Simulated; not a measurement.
Level of theory: DFT PBE, scalar-relativistic, plane waves, PAW. All cells share a 420 eV cutoff and Γ-centred k meshes spaced about 0.3 Å⁻¹ or finer (0.25 for metals, 2π included). No spin polarisation.

Structures of La4Hf2O, relaxed with PBE:

A.

Space group P4/mmm (No. 123). a = 3.500 Å, b = 3.500 Å, c = 15.313 Å, α = 90.00°, β = 90.00°, γ = 90.00°
```csv
atom,site,symmetry,x,y,z
La,2h,4mm,0.5000,0.5000,0.1908
La,1a,4/mmm,0.0000,0.0000,0.0000
La,1d,4/mmm,0.5000,0.5000,0.5000
Hf,2g,4mm,0.0000,0.0000,0.6540
O,1c,4/mmm,0.5000,0.5000,0.0000
```

B.

Space group P-3m1 (No. 164). a = 3.516 Å, b = 3.516 Å, c = 17.740 Å, α = 90.00°, β = 90.00°, γ = 120.00°
```csv
atom,site,symmetry,x,y,z
La,2d,3m.,0.6667,0.3333,0.9147
La,2c,3m.,0.0000,0.0000,0.7219
Hf,2d,3m.,0.6667,0.3333,0.5659
O,1a,-3m.,0.0000,0.0000,0.0000
```

With PBE the energies per atom relative to A are: B +38 meV.

Task: Does r2SCAN, as single points on these cells at 500 eV, keep the order?

Result: The order stays A < B.

```
cell   group  coarse PBE screen (meV/atom, to 10)  PBE, fine mesh (meV/atom)  r2SCAN at the PBE cell (meV/atom)  r2SCAN pressure (GPa)  gap PBE (eV)  gap r2SCAN (eV)
   A  P4/mmm                                    0                          0                                  0                   -0.3          0.00             0.00
   B   P-3m1                                   40                         38                                 39                   -0.4          0.00             0.00
```

Energies count from A, gaps are read on the mesh, and pressure is positive in compression.

These runs have no spin–orbit coupling, which can matter for Hf. A magnetic state wasn't ruled out in cells without spin, among them P-3m1. With atoms moved at random, A came back, yet its phonons dip to 17i cm⁻¹, so its stability is open. Other cells relaxed within their symmetry can be saddle points.

Wall times, where recorded: r2SCAN single point (2 runs, 7 atoms), 62 to 72 s each on one thread; PBE cell relaxation (2 runs, 7 atoms), 3.2 to 4.2 min each on one thread; PBE phonon run, 22 min on 3 threads. They ran on Intel Xeon at 2.7 GHz. Launch command of the longest: `dft run input.yaml --threads 3 --pin off --max-ram 7680MiB --backend cpu --events-out ev --progress --plain --runs-dir out`. Each time covers all that its run computed. The hosts were shared with other jobs. The program was a development build.
